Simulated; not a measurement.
Structure relaxation of Ga3S2

Level of theory: DFT PBE, scalar-relativistic, plane waves, PAW.

The start puts Ga3S2 on the sites of a reported Mg3P2 cell (Pn-3m, No. 224), with S in place of P, Ga in place of Mg, at a guessed volume.

Input of the last, converged step (default PAW datasets):

```yaml
crystal:
  lattice:
    - [6.3157595383, 0.0, 0.0]
    - [0.0, 6.3157595383, 0.0]
    - [0.0, 0.0, 6.3157595383]
  atoms:
    - { symbol: Ga, position: [0.0, 0.5, 0.5] }
    - { symbol: Ga, position: [0.0, 0.5, 0.0] }
    - { symbol: Ga, position: [0.5, 0.0, 0.5] }
    - { symbol: Ga, position: [0.0, 0.0, 0.5] }
    - { symbol: Ga, position: [0.5, 0.0, 0.0] }
    - { symbol: Ga, position: [0.5, 0.5, 0.0] }
    - { symbol: S, position: [0.25, 0.25, 0.25] }
    - { symbol: S, position: [0.25, 0.75, 0.75] }
    - { symbol: S, position: [0.75, 0.75, 0.25] }
    - { symbol: S, position: [0.75, 0.25, 0.75] }
basis:
  ecutwfc: 420
kpoints:
  mp_grid: { grid: [6, 6, 6] }
hamiltonian:
  xc: pbe
scf:
  occupations: { method: gaussian, width: 0.1 }
output:
  forces: true
  stress: true
  eigenvalues: true
  write_density: true
  write_potential: true
  elf: true
  volumetric_format: npy
relax:
  adjacent_minimum: "off"
  f_tol: 0.01
  max_steps: 80
  cell: { stress_tol: 0.05 }
```

Launched as:

```bash
dft run input.yaml --threads 1 --pin off --max-ram 2560MiB --backend cpu --events-out ev --progress --plain --runs-dir out
```

It took 38 s on 1 thread of Intel(R) Xeon(R) 6975P-C (Granite Rapids) (shared host), peak memory 0.66 GiB.

The program printed at the end:

```
SCF converged after 5 iterations
Free energy (F): -26306.902653 eV
Harris-Foulkes:  -26306.902653 eV  (|F-HF|=3.64e-11)
Internal energy: -26306.883511 eV  (E = F + TS)
E sigma→0 (E₀):  -26306.893082 eV
Entropy (-TS):   -0.019142 eV (-1.914 meV/atom)
Fermi energy:    5.611003 eV
--- Per-component energies (eV) ---
  E_band       = -546.759810
  E_kinetic    = 1101.406563
  E_local      = -13926.928149  (includes V_loc(G=0)·N_el)
  E_nonlocal   = 2645.147409
  E_hartree    = 6381.931202
  E_xc         = -800.406464
  E_vxc        = -691.300625  (∫ρ·V_xc dr)
  E_paw        = -14305.362947  (= ΣΔE_a)
  E_vpaw       = -2438.946302  (= ΣTr[D̂ρ^β])
  E_aug_tail   = -0.000770  (compensation charges beyond the density's cutoff)
  E_ewald      = -7402.670354
  E_smearing   = -0.019142  (= −TS)
  E_closure    = 0.000000  (closes the sum)
  Σ components = -26306.902653   (vs F -26306.902653, Δ=0.00e0)
--- Forces (eV/Å), atoms counted from 1 ---
  atom   1  Ga     0.00000000     0.00000000     0.00000000
  atom   2  Ga     0.00000000     0.00000000     0.00000000
  atom   3  Ga     0.00000000     0.00000000     0.00000000
  atom   4  Ga     0.00000000     0.00000000     0.00000000
  atom   5  Ga     0.00000000     0.00000000     0.00000000
  atom   6  Ga     0.00000000     0.00000000     0.00000000
  atom   7  S      0.00000000     0.00000000     0.00000000
  atom   8  S      0.00000000     0.00000000     0.00000000
  atom   9  S      0.00000000     0.00000000     0.00000000
  atom  10  S      0.00000000     0.00000000     0.00000000
  max |Σ_I F_I| component: 2.31e-18 eV/Å
--- Stress (GPa, compression-positive) ---
       -0.008542       0.000000       0.000000
        0.000000      -0.008542       0.000000
        0.000000       0.000000      -0.008542
  P = ⅓ Tr σ = -0.0085 GPa (-0.085 kbar)
--- Relaxed structure (2 steps of the walk, 2 accepted, 1 SCFs on fresh bases) ---
  F+E_penalty+E_count = -26306.90265277 eV   max|allowed force component| = 2.741e-17 eV/Å   (the final SCF, on the basis selected at the relaxed cell)
  cell:  # Å, volume = 249.9802 Å³
    - [6.299439, 0.000000, 0.000000]
    - [0.000000, 6.299439, 0.000000]
    - [0.000000, 0.000000, 6.299439]
  atoms:
    - { symbol: Ga, position: [0.000000, 0.5, 0.5] }
    - { symbol: Ga, position: [0.000000, 0.5, 0.000000] }
    - { symbol: Ga, position: [0.5, 0.000000, 0.5] }
    - { symbol: Ga, position: [0.000000, 0.000000, 0.5] }
    - { symbol: Ga, position: [0.5, 0.000000, 0.000000] }
    - { symbol: Ga, position: [0.5, 0.5, 0.000000] }
    - { symbol: S, position: [0.25, 0.25, 0.25] }
    - { symbol: S, position: [0.25, 0.750000, 0.750000] }
    - { symbol: S, position: [0.750000, 0.750000, 0.25] }
    - { symbol: S, position: [0.750000, 0.25, 0.750000] }
```

Total energies depend on the potentials used, so only differences within one code and one set of settings carry meaning.

The result has space group Pn-3m (No. 224). Around Ga lie 4 S at 2.73 Å and 4 Ga at 3.15 Å; around S lie 6 Ga at 2.73 Å.

Against the elements it lies at -0.05 eV/atom. Energies over the elements count from the elements' standard structures at the same level, with no empirical corrections.

For metals, differences of a few meV/atom aren't resolved.

Symmetry constrained the relaxation, so the result can be a saddle point.